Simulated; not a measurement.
Below is a relaxed structure of La2SiF2. The cell was found from a structure generator's guess, not taken from experiment.

Method: DFT PBE, scalar-relativistic, plane waves, PAW. Cutoff 420 eV, Γ-centred mesh, Gaussian smearing, no spin polarisation.

```cif
data_structure
_symmetry_space_group_name_H-M 'P 1'
_symmetry_Int_Tables_number 1
_cell_length_a 7.3012
_cell_length_b 7.3012
_cell_length_c 7.3012
_cell_angle_alpha 149.136
_cell_angle_beta 149.136
_cell_angle_gamma 44.211
_cell_volume 102.13
loop_
_atom_site_label
_atom_site_type_symbol
_atom_site_fract_x
_atom_site_fract_y
_atom_site_fract_z
_atom_site_occupancy
La1 La 0.37313 0.37313 0.00000 1
La2 La 0.62687 0.62687 0.00000 1
Si1 Si 0.00000 0.00000 0.00000 1
F1 F 0.25000 0.75000 0.50000 1
F2 F 0.75000 0.25000 0.50000 1
```

The zero of energy is the elements' standard structures at the same level (F₂ as a molecule); no fitted shifts are applied.

Question: What space group does it have?

Answer: I4/mmm (No. 139). Conventional cell: a = 3.886 Å, c = 13.529 Å. Around La lie 4 F at 2.56 Å and 4 Si at 3.24 Å; around Si lie 8 La at 3.24 Å; around F lie 4 La at 2.56 Å and 4 F at 2.75 Å.

Question: What is its formation energy per atom?

Answer: −2.44 eV/atom. Whether it is stable depends on the other phases of the system, which aren't compared here.

Question: Is it a metal?

Answer: Yes, bands cross the Fermi level on the 14×14×14 mesh.

The last run used a 14×14×14 mesh for its 5-atom cell and Gaussian smearing of 0.10 eV. A structure relaxed within its symmetry needn't be a true minimum.

Wall-clock times with 5 atoms in the input, where recorded: PBE single point, 5.7 s; PBE cell relaxation, 94 s. They ran on one thread of Arm Neoverse V2. Launch command: `dft run input.yaml --threads 1 --pin off --max-ram 3072MiB --backend cpu --events-out ev --progress --plain --runs-dir out`. Each time covers all that its run computed. The hosts were shared with other jobs. The program was a development build.
